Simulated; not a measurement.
BeSe built on the zincblende prototype, relaxed with r2SCAN: the symmetry is F-43m (No. 216, cubic); a = 5.162 Å in the conventional setting, 17.19 Å³ an atom. Be is surrounded by 4 Se at 2.24 Å; Se is surrounded by 4 Be at 2.24 Å. It was then strained (uniaxial along z, other directions held), atoms relaxed again within the symmetry left. Unstrained, HSE06 gives 3.489 eV (Γ → X, 6×6×6 mesh), and the band edges keep their places in every row. Only one sign of strain is shown, since it lowers the symmetry, and equivalent edge states can then move with another slope on the other side. Stress is positive in compression. (Simulation; spin polarisation is off.)

Axes as in this cell:
```xyz
2
Lattice="0.0000 2.5810 2.5810 2.5810 0.0000 2.5810 2.5810 2.5810 0.0000" Properties=species:S:1:pos:R:3 pbc="T T T"
Be    0.0000    0.0000    0.0000
Se    1.2905    1.2905    1.2905
```

| strain (%) | ε | ΔE_g, HSE06 (eV) | Δσ_zz, r2SCAN (GPa) | Δ(mean ε∞, r2SCAN) |
| --- | --- | --- | --- | --- |
| +1.0 | +0.0100 | -0.020 | -1.33 | -0.01 |
| +2.0 | +0.0200 | -0.040 | -2.63 | -0.02 |
| +4.0 | +0.0400 | -0.078 | -5.14 | -0.03 |

Fit ΔE_g = a x + b x² to these rows by least squares, with x = ε.
The normal equations take Σx² = 2.100e-03, Σx³ = 7.300e-05, Σx⁴ = 2.730e-06, ΣxΔE = -4.120e-03 and Σx²ΔE = -1.428e-04, and give a = -2.04 eV, b = +2.2 eV; the largest residual is 0.000 eV.

Fit the change of σ_zz in the same way.
Δσ_zz = -134.5 x + (150) x² GPa. The slope, 134 GPa, is C₁₁ in these axes.

Predict the withheld row at +3.0 % (x = +0.0300).
ΔE_g ≈ -2.04 × (+0.0300) + (2.2) × (+0.0300)² = -0.059 eV, and Δσ_zz ≈ -3.90 GPa. The runs give -0.059 eV and -3.90 GPa, off by 0.000 eV and 0.00 GPa.

Fit the last column too (unstrained value 5.57), and predict it for the withheld row.
Δ = -1.19 x + (10.9) x², which gives -0.03 at x = +0.0300; the run gives -0.03.

Spin-orbit coupling is left out.

Cost: 15 timed runs behind this (inputs of 2 atoms) took 2.7 to 96 s of wall time each (median 34 s), on 2 threads of AMD EPYC 7R13 (Zen 3) or Arm Neoverse N1, plus one NVIDIA H100 GPU for 3 of the runs. Of these: r2SCAN single point (5 runs), 2.7 to 8.6 s each on 2 threads; HSE06 single point (5 runs), 15 to 96 s each on 2 threads, plus one NVIDIA H100 GPU for 3 of the runs. The times give a sense of scale, and aren't a controlled comparison. The hosts were shared, and the program was a development build.
